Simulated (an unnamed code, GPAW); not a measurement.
# A Au chain with one Na atom in line: relaxation, then transmission at several levels, part 3 of 4

Wanted: T(E) of a Au chain with one Na atom in line at a relaxed geometry in two programs, beside the unrelaxed structure.

GPAW 26.7.0 and the unnamed code; unnamed-code plane waves; relaxation of the junction with the lead ends held (the session's first sound run).

So far, transmission at the Fermi level (one spin): step 3 (plane-wave reference (PBE)) 0.162.

## 4. GPAW, dzp

Localised orbitals split the wire into layers that couple to their neighbours alone, which is what the Green's function method needs; double zeta with polarisation is the usual level for numbers.

This step: GPAW LCAO, PAW setups; Landauer transmission from Green's functions with principal layers (ASE), zero bias (GPAW 26.7.0).

run.py

```python
import json
import numpy as np
from ase import Atoms
from ase.transport.calculators import TransportCalculator
from gpaw import GPAW, FermiDirac
from gpaw.lcao.tools import get_lcao_hamiltonian
from scipy.linalg import eigh

# The junction with lead layers at both ends, along the third cell vector
device = Atoms(
    ['Au', 'Au', 'Au', 'Au', 'Au', 'Au', 'Na', 'Au', 'Au', 'Au', 'Au', 'Au', 'Au'],
    positions=[
        [4.50000, 4.50000, 1.30000],
        [4.50000, 4.50000, 3.90000],
        [4.50000, 4.50000, 6.50000],
        [4.50000, 4.50000, 9.10000],
        [5.36692, 4.97210, 11.51214],
        [4.72780, 4.75255, 14.03948],
        [5.32225, 4.98282, 17.11317],
        [4.81203, 4.57680, 20.17283],
        [5.33448, 5.02348, 22.69698],
        [4.50000, 4.50000, 25.11020],
        [4.50000, 4.50000, 27.71020],
        [4.50000, 4.50000, 30.31020],
        [4.50000, 4.50000, 32.91020]],
    cell=[[9.0, 0.0, 0.0], [0.0, 9.0, 0.0], [0.0, 0.0, 34.2102]],
    pbc=True)

# One principal layer of the lead: the first 3 atoms of the device
lead = Atoms(
    ['Au', 'Au', 'Au'],
    positions=[
        [4.50000, 4.50000, 1.30000],
        [4.50000, 4.50000, 3.90000],
        [4.50000, 4.50000, 6.50000]],
    cell=[[9.0, 0.0, 0.0], [0.0, 9.0, 0.0], [0.0, 0.0, 7.8]],
    pbc=True)

settings = dict(mode='lcao', basis='dzp', xc='PBE', h=0.2,
                occupations=FermiDirac(0.1), maxiter=250,
                mixer=dict(beta=0.1, nmaxold=8, weight=100.0),
                convergence=dict(density=0.0001))
energies = np.arange(-2, 2 + 1e-9, 0.025)
eta = 0.0001
n1, n2 = 1, 1
# k and -k transmit alike, so half of the mesh across the current serves
mesh = [(i, j) for i in range(n1) for j in range(n2) if (i, j) <= (-i % n1, -j % n2)]
weights = np.array([1 if (i, j) == (-i % n1, -j % n2) else 2 for i, j in mesh]) / (n1 * n2)


def ground_state(atoms, size, txt):
    atoms.calc = GPAW(kpts={'size': size, 'gamma': True}, symmetry={'tolerance': 1e-3}, txt=txt, **settings)
    atoms.get_potential_energy()
    return atoms.calc.get_fermi_level()


def blocks(atoms, fermi, points, nz, cells):
    """H - E_F S and S between cell 0 and the cells above it, at each point across the current."""
    kz = np.arange(nz) / nz
    calc = atoms.calc.fixed_density(kpts=[(*k, z) for k in points for z in kz], symmetry='off', txt=None)
    H, S = get_lcao_hamiltonian(calc)
    H = (H - fermi * S).reshape(len(H), len(points), nz, *S.shape[1:])
    S = S.reshape(H.shape[1:])
    phases = [np.exp(-2j * np.pi * kz * R) / nz for R in cells]
    return [(np.einsum('skzij,z->ksij', H, p), np.einsum('kzij,z->kij', S, p)) for p in phases]


def pair(a, b):
    return np.block([[a, b], [b.T.conj(), a]])


def count_channels(h, s, cells, nk=240):
    """Half the number of times that the lead's bands cross each energy, unfolded to its shortest repeat."""
    b = len(h) // cells
    bands = []
    for k in (np.arange(nk + 1) + 0.5) / nk:
        hk, sk = h[:b, :b].copy(), s[:b, :b].copy()
        for R in range(1, cells):
            phase, block = np.exp(2j * np.pi * k * R), slice(R * b, (R + 1) * b)
            hk += h[:b, block] * phase + (h[:b, block] * phase).T.conj()
            sk += s[:b, block] * phase + (s[:b, block] * phase).T.conj()
        w, u = eigh(sk)
        x = u[:, w > 1e-5] / w[w > 1e-5]**0.5  # drop near-dependent combinations
        bands.append(np.r_[eigh(x.T.conj() @ hk @ x, eigvals_only=True), [1e9] * (w <= 1e-5).sum()])
    below = np.array(bands)[:, :, None] < energies
    return (below[1:] != below[:-1]).sum((0, 1)) / 2


fermi_lead = ground_state(lead, (1, 1, 15), 'lead.txt')
fermi_device = ground_state(device, (1, 1, 3), 'device.txt')
T, channels, eigen, tail, misfit, shifts = [], [], [], 0.0, 0.0, []
for first in range(0, len(mesh), 657):
    points = [(i / n1, j / n2) for i, j in mesh[first:first + 657]]
    (H0k, S0k), (H1k, S1k), (H2k, _) = blocks(lead, fermi_lead, points, 5, range(3))
    [(Hk, Sk)] = blocks(device, fermi_device, points, 2, [0])
    tail = max(tail, abs(H2k).max())
    for H0, S0, H1, S1, H, S in zip(H0k, S0k, H1k, S1k, Hk, Sk):
        n = len(S0)
        # Shift the lead onto the potential of the device's first layer
        shift = ((H[:, 0, 0] - H0[:, 0, 0]) / S0[0, 0]).real.mean()
        shifts.append(shift)
        misfit = max(misfit, abs(H[:, :n, :n] - H0 - shift * S0).max())
        Tk, Ck, Ek = [], [], []
        for s in range(len(H)):
            t = s % len(H0)  # a lead without moments serves both spins
            h1, s1 = pair(H0[t] + shift * S0, H1[t] + shift * S1), pair(S0, S1)
            leads = dict(h1=h1, s1=s1, energies=energies, eta=eta, eta1=eta, eta2=eta)
            calc = TransportCalculator(h=H[s], s=S, eigenchannels=3, **leads)
            Tk.append(calc.get_transmission())
            Ek.append(np.sort(calc.eigenchannels_ne, axis=0)[::-1])
            Ck.append(count_channels(h1, s1, 6))
        T.append(Tk)
        channels.append(Ck)
        eigen.append(Ek)
T, channels = np.array(T), np.array(channels)
mean, open_channels = np.einsum('kse,k->se', T, weights), np.einsum('kse,k->se', channels, weights)

print(f'basis functions: device {len(S)}, principal layer {n}')
print(f'Fermi level: lead {fermi_lead:.4f} eV, device {fermi_device:.4f} eV; lead shifted by {np.mean(shifts):.4f} eV')
print(f'largest coupling past the next layer {tail:.2e} eV, largest misfit of the first layer {misfit:.3f} eV')
print('  E-E_F (eV)   ' + 'T (one spin)  channels')
for e, t, c in zip(energies, mean.T, open_channels.T):
    print(f'{e:10.3f}  ', *[f'{x:11.4e}' for x in t], *[f'{x:9.4f}' for x in c])

kT = 8.617333e-5 * 300
fine = np.linspace(energies[0], energies[-1], 4001)
both = np.exp(np.interp(fine, energies, np.log(np.maximum(mean.sum(0) * 2 / len(mean), 1e-30))))
fermi = lambda mu: 1 / (1 + np.exp(np.clip((fine - mu) / kT, -200, 200)))
slope = fermi(0) * (1 - fermi(0)) / kT
G = np.trapezoid(both * slope, fine) / 2
seebeck = -np.trapezoid(both * slope * fine, fine) / (2 * G * 300) * 1e6
print(f'conductance at 300 K: {G:.5g} G0 a cell; thermopower {seebeck:.4g} uV/K')
bias = [0.1, 0.2, 0.5, 1.0, 1.5, 2.0]
current = [38.74 * np.trapezoid(both * (fermi(V / 2) - fermi(-V / 2)), fine) for V in bias]
for V, I in zip(bias, current):
    print(f'current from the zero-bias T(E) at {V} V: {I:.5g} uA')
zero = abs(energies).argmin()
json.dump(dict(energies=energies.tolist(), T=mean.tolist(), channels=open_channels.tolist(), G=G, seebeck=seebeck,
               bias=bias, current=current, tail=tail, misfit=misfit, shift=np.mean(shifts), n_device=len(S), n_lead=n,
               fermi=[fermi_lead, fermi_device], energy=device.get_potential_energy(),
               moments=device.get_magnetic_moments().tolist(), mesh=mesh, weights=weights.tolist(),
               T_k=T[:, :, zero].tolist(), eigen=np.array(eigen[0]).tolist()), open('result.json', 'w'))
```

Started as:

```console
$ OMP_NUM_THREADS=1 OPENBLAS_NUM_THREADS=1 python run.py
```

Numbers of over 12 decimals in the logs are rounded to 6 here.

The log of the run:

```text
basis functions: device 197, principal layer 45
Fermi level: lead -4.6464 eV, device -4.2897 eV; lead shifted by -0.0098 eV
largest coupling past the next layer 2.46e-07 eV, largest misfit of the first layer 0.055 eV
  E-E_F (eV)   T (one spin)  [channel counts left out]
    -2.000    4.8097e-03
    -1.975    5.1190e-03
    -1.950    5.4523e-03
    -1.925    5.8015e-03
    -1.900    6.1550e-03
    -1.875    6.4988e-03
    -1.850    6.8190e-03
    -1.825    7.1043e-03
    -1.800    7.3476e-03
    -1.775    7.5475e-03
    -1.750    7.7075e-03
    -1.725    7.8340e-03
    -1.700    7.9341e-03
    -1.675    8.0138e-03
    -1.650    8.0771e-03
    -1.625    8.1254e-03
[...]
1.825    3.4296e-01
     1.850    3.4422e-01
     1.875    3.4569e-01
     1.900    3.4737e-01
     1.925    3.4928e-01
     1.950    3.5144e-01
     1.975    3.5384e-01
     2.000    3.5652e-01
conductance at 300 K: 0.18771 G0 a cell; thermopower -16.67 uV/K
current from the zero-bias T(E) at 0.1 V: 1.4504 uA
current from the zero-bias T(E) at 0.2 V: 2.8822 uA
current from the zero-bias T(E) at 0.5 V: 7.4717 uA
current from the zero-bias T(E) at 1.0 V: 16.083 uA
current from the zero-bias T(E) at 1.5 V: 25.643 uA
current from the zero-bias T(E) at 2.0 V: 34.752 uA
```

Numbers from this step:

```
conductance                                    : 0.1877 G₀
largest coupling past the next principal layer : 2.46e-7 eV
largest misfit of the first principal layer    : 0.05532 eV
shift that aligns the lead                     : -0.009757 eV
basis functions of the junction                : 197
basis functions of a principal layer           : 45
transmission at the Fermi level (one spin)     : 0.1891
```

One spin. Table of transmission, zone mean by energy, zero at the Fermi level:

```tsv
energy (eV)	transmission, zone mean
-2.000	0.00481
-1.900	0.00615
-1.800	0.00735
-1.700	0.00793
-1.600	0.00816
-1.500	0.00817
-1.400	0.00895
-1.325	0.0836
-1.300	0.0620
-1.200	0.0366
-1.100	0.0553
-1.050	0.243
-1.000	0.0777
-0.900	0.108
-0.875	0.113
-0.800	0.118
-0.700	0.144
-0.600	0.147
-0.500	0.131
-0.400	0.125
-0.300	0.136
-0.250	0.195
-0.200	0.145
-0.100	0.134
0.000	0.189
0.100	0.227
0.200	0.261
0.300	0.292
0.400	0.318
0.500	0.339
0.600	0.354
0.700	0.362
0.800	0.357
0.825	0.376
0.900	0.368
1.000	0.365
1.100	0.360
1.200	0.355
1.300	0.350
1.400	0.345
1.500	0.341
1.600	0.339
1.700	0.339
1.800	0.342
1.900	0.347
2.000	0.357
```

Not self-consistent under bias; the bias window is split evenly. Table of current through one cell, from the zero-bias transmission by bias:

```tsv
bias (V)	current through one cell, from the zero-bias transmission (μA)
0.100	1.45
0.200	2.88
0.500	7.47
1.000	16.1
1.500	25.6
2.000	34.8
```

Table of transmission of the three most open eigenchannels by energy, zero at the Fermi level:

```tsv
energy (eV)	channel 1	channel 2	channel 3
-2.000	0.00269	0.00172	4.0e-4
-1.800	0.00393	0.00196	0.00146
-1.600	0.00444	0.00196	0.00177
-1.400	0.00750	8.2e-4	6.2e-4
-1.200	0.0341	0.00115	8.9e-4
-1.000	0.0352	0.0313	0.0103
-0.800	0.0888	0.0226	0.00624
-0.600	0.142	0.00380	0.00109
-0.400	0.124	4.5e-4	7.7e-5
-0.200	0.145	1.1e-4	1.4e-6
0.000	0.189	0	0
0.200	0.261	0	0
0.400	0.318	0	0
0.600	0.354	0	0
0.800	0.357	0	0
1.000	0.365	0	0
1.200	0.355	0	0
1.400	0.345	0	0
1.600	0.339	0	0
1.800	0.342	0	0
2.000	0.357	0	0
```

At the Fermi level T is 0.189 against 0.162 in plane waves. Couplings past the next layer reach 2.5e-7 eV, small enough to drop; the matrix elements of the cell's first layer differ from the bulk lead's by up to 0.055 eV. That layer keeps its own values in the calculation, and only beyond it is the lead taken as perfect. The Fermi levels of lead and junction count from different zeros of potential, one for each periodic cell; with both set to zero, the small remaining shift is what aligns them. Without spin-orbit coupling, which is large for these atoms, channel counts and T are those of the scalar-relativistic bands. By hand: G = 0.1877 × 77.48 μS = 14.5 μS, a resistance of 68.8 kΩ; at 0.1 V a linear junction would pass 1.45 μA, and the integral over the bias window gives 1.45 μA.

## 5. Single-zeta polarised basis

One radial function a shell plus polarisation makes the matrices smaller; the question is what that costs.

Edit run.py of step 4 so:

```diff
@@ -38,3 +38,3 @@
 
-settings = dict(mode='lcao', basis='dzp', xc='PBE', h=0.2,
+settings = dict(mode='lcao', basis='szp(dzp)', xc='PBE', h=0.2,
                 occupations=FermiDirac(0.1), maxiter=250,
```

The log of the run:

```text
basis functions: device 118, principal layer 27
Fermi level: lead -4.4852 eV, device -4.1179 eV; lead shifted by -0.0214 eV
largest coupling past the next layer 2.47e-07 eV, largest misfit of the first layer 0.070 eV
  E-E_F (eV)   T (one spin)  [channel counts left out]
    -2.000    1.6794e-03
    -1.975    1.8096e-03
    -1.950    1.9564e-03
[...]
1.975    4.8533e-01
     2.000    4.8982e-01
conductance at 300 K: 0.21536 G0 a cell; thermopower -20.54 uV/K
current from the zero-bias T(E) at 0.1 V: 1.6601 uA
current from the zero-bias T(E) at 0.2 V: 3.2856 uA
current from the zero-bias T(E) at 0.5 V: 8.7218 uA
current from the zero-bias T(E) at 1.0 V: 19.265 uA
current from the zero-bias T(E) at 1.5 V: 32.238 uA
current from the zero-bias T(E) at 2.0 V: 44.866 uA
```

Numbers from this step:

| Item | Value |
| --- | --- |
| conductance | 0.2154 G₀ |
| largest coupling past the next principal layer | 2.47e-7 eV |
| largest misfit of the first principal layer | 0.07028 eV |
| shift that aligns the lead | -0.02143 eV |
| basis functions of the junction | 118 |
| basis functions of a principal layer | 27 |
| transmission at the Fermi level (one spin) | 0.2185 |

One spin. Transmission, zone mean against energy, zero at the Fermi level:

```tsv
energy (eV)	transmission, zone mean
-2.000	0.00168
-1.800	0.00338
-1.600	0.00737
-1.400	0.0123
-1.275	0.146
-1.200	0.0139
-1.000	0.0492
-0.800	0.631
-0.775	0.661
-0.600	0.284
-0.400	0.156
-0.250	0.249
-0.200	0.178
0.000	0.219
0.200	0.311
0.400	0.381
0.600	0.426
0.800	0.447
1.000	0.452
1.200	0.450
1.400	0.447
1.600	0.450
1.800	0.462
2.000	0.490
```

The conductance, 0.215 G₀, lies 15 % above that of the dzp run.

## 6. Minimal basis

One function for each valence shell of the setup, as for a first survey of a large system.

Edit run.py of step 5 so:

```diff
@@ -38,3 +38,3 @@
 
-settings = dict(mode='lcao', basis='szp(dzp)', xc='PBE', h=0.2,
+settings = dict(mode='lcao', basis='sz(dzp)', xc='PBE', h=0.2,
                 occupations=FermiDirac(0.1), maxiter=250,
```

The log of the run:

```text
basis functions: device 79, principal layer 18
Fermi level: lead -4.4268 eV, device -4.0590 eV; lead shifted by -0.0226 eV
largest coupling past the next layer 2.47e-07 eV, largest misfit of the first layer 0.073 eV
  E-E_F (eV)   T (one spin)  channels
    -2.000    3.8767e-03    3.0000
    -1.975    4.1558e-03    3.0000
    -1.950    4.4772e-03    3.0000
[...]
1.975    5.4671e-01    1.0000
     2.000    5.5138e-01    1.0000
conductance at 300 K: 0.24032 G0 a cell; thermopower -18.83 uV/K
current from the zero-bias T(E) at 0.1 V: 1.8541 uA
current from the zero-bias T(E) at 0.2 V: 3.6772 uA
current from the zero-bias T(E) at 0.5 V: 9.745 uA
current from the zero-bias T(E) at 1.0 V: 21.482 uA
current from the zero-bias T(E) at 1.5 V: 35.84 uA
current from the zero-bias T(E) at 2.0 V: 49.5 uA
```

Numbers from this step:

```yaml
conductance: 0.2403 G₀
largest_misfit_of_the_first_principal_layer: 0.07278 eV
shift_that_aligns_the_lead: -0.02257 eV
basis_functions_of_the_junction: 79
basis_functions_of_a_principal_layer: 18
transmission_at_the_fermi_level_one_spin: 0.2434
```

The conductance, 0.240 G₀, lies 28 % above that of the dzp run.

## 7. revPBE in the dzp basis: xc = "revPBE"

Back in the dzp basis, the functional changes from PBE to revPBE, to set the spread between functionals beside that between bases.

Edit run.py of step 6 so:

```diff
@@ -38,3 +38,3 @@
 
-settings = dict(mode='lcao', basis='sz(dzp)', xc='PBE', h=0.2,
+settings = dict(mode='lcao', basis='dzp', xc='revPBE', h=0.2,
                 occupations=FermiDirac(0.1), maxiter=250,
```

The log of the run:

```text
basis functions: device 197, principal layer 45
Fermi level: lead -4.5344 eV, device -4.1740 eV; lead shifted by -0.0083 eV
largest coupling past the next layer 2.61e-07 eV, largest misfit of the first layer 0.054 eV
  E-E_F (eV)   T (one spin)  channels
    -2.000    4.8970e-03    3.0000
    -1.975    5.2028e-03    3.0000
    -1.950    5.5220e-03    3.0000
[...]
1.975    3.4101e-01    1.0000
     2.000    3.4358e-01    1.0000
conductance at 300 K: 0.17167 G0 a cell; thermopower -16.34 uV/K
current from the zero-bias T(E) at 0.1 V: 1.3269 uA
current from the zero-bias T(E) at 0.2 V: 2.6369 uA
current from the zero-bias T(E) at 0.5 V: 6.7983 uA
current from the zero-bias T(E) at 1.0 V: 14.689 uA
current from the zero-bias T(E) at 1.5 V: 23.573 uA
current from the zero-bias T(E) at 2.0 V: 32.192 uA
```

Numbers from this step:

| Property | Result |
| --- | --- |
| conductance | 0.1717 G₀ |
| largest coupling past the next principal layer | 2.61e-7 eV |
| largest misfit of the first principal layer | 0.05422 eV |
| shift that aligns the lead | -0.008251 eV |
| basis functions of the junction | 197 |
| basis functions of a principal layer | 45 |
| transmission at the Fermi level (one spin) | 0.1728 |

The conductance, 0.172 G₀, lies 8.5 % below that of the dzp run.

## 8. Without the relaxation: geometry = "as built"

The dzp basis with PBE on the structure as first built shows what the relaxation was worth.

Edit run.py of step 7 so:

```diff
@@ -16,7 +16,7 @@
         [4.50000, 4.50000, 9.10000],
-        [5.36692, 4.97210, 11.51214],
-        [4.72780, 4.75255, 14.03948],
-        [5.32225, 4.98282, 17.11317],
-        [4.81203, 4.57680, 20.17283],
-        [5.33448, 5.02348, 22.69698],
+        [4.50000, 4.50000, 11.70000],
+        [4.50000, 4.50000, 14.30000],
+        [4.50000, 4.50000, 17.10510],
+        [4.50000, 4.50000, 19.91020],
+        [4.50000, 4.50000, 22.51020],
         [4.50000, 4.50000, 25.11020],
@@ -38,3 +38,3 @@
 
-settings = dict(mode='lcao', basis='dzp', xc='revPBE', h=0.2,
+settings = dict(mode='lcao', basis='dzp', xc='PBE', h=0.2,
                 occupations=FermiDirac(0.1), maxiter=250,
```

The log of the run:

```text
basis functions: device 197, principal layer 45
Fermi level: lead -4.6464 eV, device -4.4298 eV; lead shifted by -0.0162 eV
largest coupling past the next layer 2.46e-07 eV, largest misfit of the first layer 0.057 eV
  E-E_F (eV)   T (one spin)  [channel counts left out]
    -2.000    1.9168e-02
    -1.975    1.9396e-02
    -1.950    1.9662e-02
[...]
1.975    3.9978e-01
     2.000    4.0445e-01
conductance at 300 K: 0.22271 G0 a cell; thermopower 3.798 uV/K
current from the zero-bias T(E) at 0.1 V: 1.7274 uA
current from the zero-bias T(E) at 0.2 V: 3.4698 uA
current from the zero-bias T(E) at 0.5 V: 8.8912 uA
current from the zero-bias T(E) at 1.0 V: 16.946 uA
current from the zero-bias T(E) at 1.5 V: 22.828 uA
current from the zero-bias T(E) at 2.0 V: 29.294 uA
```

This step gave:

| Item | Value |
| --- | --- |
| conductance | 0.2227 G₀ |
| largest coupling past the next principal layer | 2.46e-7 eV |
| largest misfit of the first principal layer | 0.05718 eV |
| shift that aligns the lead | -0.01623 eV |
| transmission at the Fermi level (one spin) | 0.2222 |

One spin. Transmission, zone mean against energy, zero at the Fermi level:

```tsv
energy (eV)	transmission, zone mean
-2.000	0.0192
-1.900	0.0203
-1.800	0.0221
-1.700	0.0247
-1.600	0.0283
-1.500	0.0330
-1.400	0.0385
-1.300	0.0432
-1.200	0.0450
-1.100	0.193
-1.075	0.198
-1.000	0.167
-0.900	0.103
-0.800	0.0712
-0.700	0.0691
-0.600	0.0898
-0.500	0.135
-0.400	0.200
-0.300	0.258
-0.275	0.273
-0.200	0.265
-0.100	0.233
0.000	0.222
0.100	0.213
0.200	0.207
0.300	0.205
0.400	0.205
0.500	0.207
0.600	0.211
0.700	0.216
0.800	0.207
0.900	0.234
1.000	0.244
1.100	0.256
1.200	0.269
1.300	0.283
1.400	0.298
1.500	0.314
1.600	0.331
1.700	0.349
1.800	0.367
1.900	0.386
2.000	0.404
```

The conductance, 0.223 G₀, lies 19 % above that of the dzp run.

## 9. Cost and result by level

Times are wall times on the hardware named with each run. The runs compared:

```tsv
no.	run	conductance (G₀)	time	memory (GiB)
1	pw PBE	0.1609	1.9 min	3.4
2	dzp	0.1877	-	-
3	szp	0.2154	-	-
4	sz	0.2403	-	-
5	dzp revPBE	0.1717	-	-
6	asbuilt	0.2227	-	-
```

(Part 3 of 4 ends here.)

[Logs are printed without paths, hosts, clocks, repeated set-up lines and the standing remarks that a program may print on its own settings, such as how far it seeks lower states.]

[Hosts, paths, dates, database ids (printed as entryN), source tags and the programs' standing remarks are cut or masked in the printed files.]
